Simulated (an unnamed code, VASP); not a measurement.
Two plane-wave programs on CdTe

```
CELL_PARAMETERS angstrom
0.00000 3.24457 3.24457
3.24457 0.00000 3.24457
3.24457 3.24457 0.00000
ATOMIC_POSITIONS crystal
Cd 0.00000 0.00000 0.00000
Te 0.25000 0.25000 0.25000
```

The cell was built by a generator and isn't the measured one.

Alike in both runs: functional PBEsol; k mesh 10 × 10 × 10; occupations gaussian, width 0.02 eV; no spin polarisation.

The unnamed code relaxed the structure, and its values are those at the end. VASP's run is a single point on that final structure, the one shown.

|  | VASP | unnamed code |
| --- | --- | --- |
| version | VASP 6.6.1 | unnamed code |
| potentials or method | VASP PAW PBE potentials, release 64 (Cd, Te) | scalar-relativistic, plane waves, PAW |
| plane-wave cutoff (eV) | 520 | 420 |
| valence electrons in the cell | 18 | 36 |

The unnamed code gave:

```
gap on the k mesh at the Fermi level (eV) : 0.65
least direct gap on the mesh (eV)         : 0.65
pressure (GPa)                            : 0.0
```

Problem. Estimate VASP's values.

Solution. gap on the k mesh at the Fermi level (eV): 0.65; least direct gap on the mesh (eV): 0.65; pressure (GPa): 0.2.

The two sets of potentials don't hold the same shells in valence.

Caveats: the PAW data sets were made with another functional, which shifts forces and pressure a little (VASP); spin-orbit coupling is left out, which moves the levels of the heavy elements. A hybrid or GW would open this gap; PBEsol tends to underestimate it.

How long it took:

|  | unnamed code | VASP |
| --- | --- | --- |
| wall time | 17 s | not given |
| run on | 4 threads | 1 core |
| processor | Intel Xeon at 2.7 GHz | Intel Xeon Platinum 8559C (Emerald Rapids) |
| launch command | `dft run input.yaml --threads 4 --pin off --max-ram 8192MiB --backend cpu --events-out ev --progress --plain --runs-dir out` | `mpirun -np 1 vasp_std > vasp.out` |

Each run was timed once on a shared host, so it is rough. The unnamed code's time covers its whole relaxation, of 5 steps. The unnamed code was a development build. These times show the scale of the cost.
